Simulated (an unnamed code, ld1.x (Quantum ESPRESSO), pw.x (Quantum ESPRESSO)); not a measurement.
# Equation-of-state test of one TM potential (vanadium (V))

- Element: vanadium
- Generator: ld1.x (Quantum ESPRESSO) 7.5
- Type: norm-conserving Troullier–Martins (Kleinman–Bylander form)
- Functional: PBE
- Relativity: scalar-relativistic
- Frozen core: [Ar]
- Valence charge: 5
- Reference configuration: 3d3 4s2 4p0
- Partial waves: 4s (bound): rc 1.95 bohr; 4p (bound, empty): rc 2.85 bohr; 3d (bound): rc 1.92 bohr
- Local potential: all-electron potential smoothed inside 1.95 bohr (lloc = -2)
- Core correction: a·sin(br)/r model core inside 1.20 bohr

Crystal test: bcc V in pw.x 7.5, no spin, 15³ k-points, Fermi–Dirac smearing 0.01 Ry, cutoffs 85/340 Ry. The lattice is a test structure that the element need not adopt, and mesh and smearing are coarse.

pw.x input:

```
&control
  calculation='scf', prefix='x', pseudo_dir='./', outdir='./tmp', tstress=.true., disk_io='none'
/
&system
  ibrav=0, nat=1, ntyp=1, ecutwfc=85, ecutrho=340, nbnd=9,
  occupations='smearing', smearing='fd', degauss=0.01
/
&electrons
  conv_thr=1e-09, mixing_beta=0.4, electron_maxstep=70
/
ATOMIC_SPECIES
V 1.0 V.UPF
CELL_PARAMETERS angstrom
  -1.49736575 1.49736575 1.49736575
  1.49736575 -1.49736575 1.49736575
  1.49736575 1.49736575 -1.49736575
ATOMIC_POSITIONS crystal
V 0.0000 0.0000 0.0000
K_POINTS automatic
15 15 15 0 0 0
```

```bash
pw.x < V.scf.in > V.scf.out
```

Question: How does the run end?

Answer: It converges; the pressure is -1.11 GPa against 0.92 GPa from all-electron LAPW. The largest radius (2.85 bohr) exceeds half the bond length (2.45 bohr), so the spheres overlap, which is one possible source of error among others. Atomic configuration tests: 1 of 7 tests not solved or not reliable. The log shows:

```
     number of electrons       =         5.00
     number of Kohn-Sham states=            9
     kinetic-energy cutoff     =      85.0000  Ry
     charge density cutoff     =     340.0000  Ry
     scf convergence threshold =      1.0E-09
     Exchange-correlation= PBE
     number of k points=   120  Fermi-Dirac smearing, width (Ry)=  0.0100
     iteration #  1     ecut=    85.00 Ry     beta= 0.40
     total energy              =     -22.06940508 Ry
     estimated scf accuracy    <       0.06917205 Ry
     iteration #  2     ecut=    85.00 Ry     beta= 0.40
     total energy              =     -22.08088084 Ry
     estimated scf accuracy    <       0.00080103 Ry
     iteration #  3     ecut=    85.00 Ry     beta= 0.40
     total energy              =     -22.08110678 Ry
     estimated scf accuracy    <       0.00021320 Ry
     iteration #  4     ecut=    85.00 Ry     beta= 0.40
     total energy              =     -22.08110902 Ry
     estimated scf accuracy    <       0.00002047 Ry
     iteration #  5     ecut=    85.00 Ry     beta= 0.40
     total energy              =     -22.08111325 Ry
     estimated scf accuracy    <       0.00000007 Ry
     iteration #  6     ecut=    85.00 Ry     beta= 0.40
     total energy              =     -22.08111328 Ry
     estimated scf accuracy    <          4.3E-09 Ry
     iteration #  7     ecut=    85.00 Ry     beta= 0.40
     the Fermi energy is    10.8685 ev
!    total energy              =     -22.08111328 Ry
     estimated scf accuracy    <          3.2E-10 Ry
     smearing contrib. (-TS)   =      -0.00735290 Ry
     The total energy is F=E-TS. E is the sum of the following terms:
     one-electron contribution =       8.16023899 Ry
     hartree contribution      =       0.70230776 Ry
     xc contribution           =     -14.85974563 Ry
     ewald contribution        =     -16.07656151 Ry
     convergence has been achieved in   7 iterations
          total   stress  (Ry/bohr**3)                   (kbar)     P=      -11.10
     Message from routine punch:
     Nothing written, as per user request (disk_io='none')
```

One of the runs behind this needed 2.7 s (wall time) on one thread of Intel Xeon Platinum 8259CL. The host was shared with other jobs.
